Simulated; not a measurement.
**Run, La2InGe2**

Input file of the program:

```yaml
crystal:
  lattice:
    - [7.431811, 0.0, 0.0]
    - [0.0, 7.431811, 0.0]
    - [0.0, 0.0, 4.292993]
  atoms:
    - { symbol: La, position: [0.17864, 0.67864, 0.5] }
    - { symbol: La, position: [0.32136, 0.17864, 0.5] }
    - { symbol: La, position: [0.82136, 0.32136, 0.5] }
    - { symbol: La, position: [0.67864, 0.82136, 0.5] }
    - { symbol: In, position: [0.0, 0.0, 0.0] }
    - { symbol: In, position: [0.5, 0.5, 0.0] }
    - { symbol: Ge, position: [0.37987, 0.87987, 0.0] }
    - { symbol: Ge, position: [0.12013, 0.37987, 0.0] }
    - { symbol: Ge, position: [0.62013, 0.12013, 0.0] }
    - { symbol: Ge, position: [0.87987, 0.62013, 0.0] }
  symmetry: { tolerance: 0.0003 }
kpoints:
  mp_grid: { grid: [4, 4, 7], shift: [0, 0, 0] }
  band_path:
    path:
      - [0.0, 0.0, 0.0]
      - [0.0, 0.5, 0.0]
      - [0.5, 0.5, 0.0]
      - [0.0, 0.0, 0.0]
      - [0.0, 0.0, 0.5]
      - [0.0, 0.5, 0.5]
      - [0.5, 0.5, 0.5]
      - [0.0, 0.0, 0.5]
    npoints: 7
magnetization:
  noncollinear: true
  spin_orbit: true
scf:
  occupations: { method: fermi_dirac, width: 0.126 }
  lower_state_search: "off"
  max_iter: 200
hamiltonian:
  pseudopotentials: { kind: paw_fr }
  xc: pbe
basis:
  ecutwfc: 420
  fft_grid_basis: typed
output:
  forces: true
  stress: true
  eigenvalues: true
  bader: true
  populations: true
  elf: true
  write_potential: true
  volumetric_format: npy
  dos:
    e_range: [-12, 8]
    de: 0.05
    projected: { site_lists: { Ge: [Ge], In: [In], La: [La] } }
    method: { smearing: { sigma: 0.1, scheme: gaussian } }
checkpoint:
  read: saved_state
```

The run starts from an earlier solution of this cell. The state carries no moments; the state need not be the lowest.

Excerpt of what it printed:

```
SCF iter   1: F=—  Δρ=2.48e-3  dr2=1.59e-3  dr2_m=0.00e0 (ungated)  |M|=0.00e0 ∫|m|=0.00e0 μB
SCF iter   2: F=—  Δρ=1.77e-3  dr2=8.94e-4  dr2_m=0.00e0 (ungated)  |M|=0.00e0 ∫|m|=0.00e0 μB
SCF iter   3: F=—  Δρ=9.29e-5  dr2=1.92e-5  dr2_m=0.00e0 (ungated)  |M|=0.00e0 ∫|m|=0.00e0 μB
SCF iter   4: F=—  Δρ=5.24e-5  dr2=4.79e-6  dr2_m=0.00e0 (ungated)  |M|=0.00e0 ∫|m|=0.00e0 μB
SCF iter   5: F=—  Δρ=9.55e-6  dr2=4.14e-7  dr2_m=0.00e0 (ungated)  |M|=0.00e0 ∫|m|=0.00e0 μB
SCF iter   6: F=-53408.6030 eV  Δρ=3.46e-6  dr2=5.27e-8  dr2_m=0.00e0 (ungated)  |M|=0.00e0 ∫|m|=0.00e0 μB
Magnetization: |M| = 0.0000 μB,  M = (+0.0000, +0.0000, +0.0000) μB
Absolute magnetization: 0.0000 μB (∫|m|)
  site 0: m = (+0.0000, +0.0000, +0.0000) μB, |m| = 0.0000 μB  (R = 1.24 Å)
  site 1: m = (+0.0000, +0.0000, +0.0000) μB, |m| = 0.0000 μB  (R = 1.24 Å)
  site 2: m = (+0.0000, +0.0000, +0.0000) μB, |m| = 0.0000 μB  (R = 1.24 Å)
  site 3: m = (+0.0000, +0.0000, +0.0000) μB, |m| = 0.0000 μB  (R = 1.24 Å)
  site 4: m = (+0.0000, +0.0000, +0.0000) μB, |m| = 0.0000 μB  (R = 1.22 Å)
  site 5: m = (+0.0000, +0.0000, +0.0000) μB, |m| = 0.0000 μB  (R = 1.22 Å)
  site 6: m = (+0.0000, +0.0000, +0.0000) μB, |m| = 0.0000 μB  (R = 1.04 Å)
  site 7: m = (+0.0000, +0.0000, +0.0000) μB, |m| = 0.0000 μB  (R = 1.04 Å)
  site 8: m = (+0.0000, +0.0000, +0.0000) μB, |m| = 0.0000 μB  (R = 1.04 Å)
  site 9: m = (+0.0000, +0.0000, +0.0000) μB, |m| = 0.0000 μB  (R = 1.04 Å)
Free energy (F): -53408.6030 eV
Harris-Foulkes:  -53408.6030 eV  (|F-HF|=3.10e-8)
Internal energy: -53408.3512 eV  (E = F + TS)
E sigma→0 (E₀):  -53408.4771 eV
Entropy (-TS):   -0.2518 eV (-25.179 meV/atom)
Fermi energy:    12.8624 eV
--- Per-component energies (eV) ---
  E_band       = -407.4727
  E_kinetic    = 1721.6232
  E_local      = -12696.9097  (includes V_loc(G=0)·N_el)
  E_nonlocal   = 2785.6688
  E_hartree    = 5475.7899
  E_xc         = -1302.7822
  E_vxc        = -1063.8587  (∫ρ·V_xc dr)
  E_paw        = -38075.2971  (= ΣΔE_a)
  E_vpaw       = -2105.5634  (= ΣTr[D̂ρ^β])
  E_aug_tail   = 0.0013  (compensation charges beyond the density's cutoff)
  E_ewald      = -11316.4454
  E_smearing   = -0.2518  (= −TS)
--- Forces (eV/Å), atoms counted from 1 ---
  atom   1  La     0.0042     0.0042     0.0000
  atom   2  La    -0.0042     0.0042     0.0000
  atom   3  La    -0.0042    -0.0042     0.0000
  atom   4  La     0.0042    -0.0042     0.0000
  atom   5  In     0.0000     0.0000     0.0000
  atom   6  In     0.0000     0.0000     0.0000
  atom   7  Ge     0.0480     0.0480     0.0000
  atom   8  Ge    -0.0480     0.0480     0.0000
  atom   9  Ge    -0.0480    -0.0480     0.0000
  atom  10  Ge     0.0480    -0.0480     0.0000
--- Stress (GPa, compression-positive) ---
        8.0982       0.0000       0.0000
        0.0000       8.0982       0.0000
        0.0000       0.0000       9.9090
  P = ⅓ Tr σ = 8.7018 GPa (87.018 kbar)
--- Löwdin populations: 10 sites ---
  site symbol       q [e]
     0     La     10.8454
     1     La     10.8454
     2     La     10.8454
     3     La     10.8454
     4     In     13.0289
     5     In     13.0289
     6     Ge     14.1017
     7     Ge     14.1017
     8     Ge     14.1017
     9     Ge     14.1017
  spilling = 0.0012 (of n_electrons = 126.0000)
--- Bader charges: 10 sites ---
  site symbol  charge [e]  shift [e]  m_x [muB]  m_y [muB]  m_z [muB]
     0     La      1.1852     0.0000     0.0000     0.0000     0.0000
     1     La      1.1852     0.0000     0.0000     0.0000     0.0000
     2     La      1.1852     0.0000     0.0000     0.0000     0.0000
     3     La      1.1852     0.0000     0.0000     0.0000     0.0000
     4     In     -0.2999     0.0000     0.0000     0.0000     0.0000
     5     In     -0.2999     0.0000     0.0000     0.0000     0.0000
     6     Ge     -1.0353     0.0000     0.0000     0.0000     0.0000
     7     Ge     -1.0352     0.0000     0.0000     0.0000     0.0000
     8     Ge     -1.0352     0.0000     0.0000     0.0000     0.0000
     9     Ge     -1.0353     0.0000     0.0000     0.0000     0.0000
```

Origin: a known structure type with other elements, at an estimated volume, so it need not be a known compound. Caveats: f levels without a U or exact exchange are poorly placed.

Cost: the run behind this (10 atoms in its input) took 2.9 min of wall time on 4 threads (processor not recorded). The program was a development build.
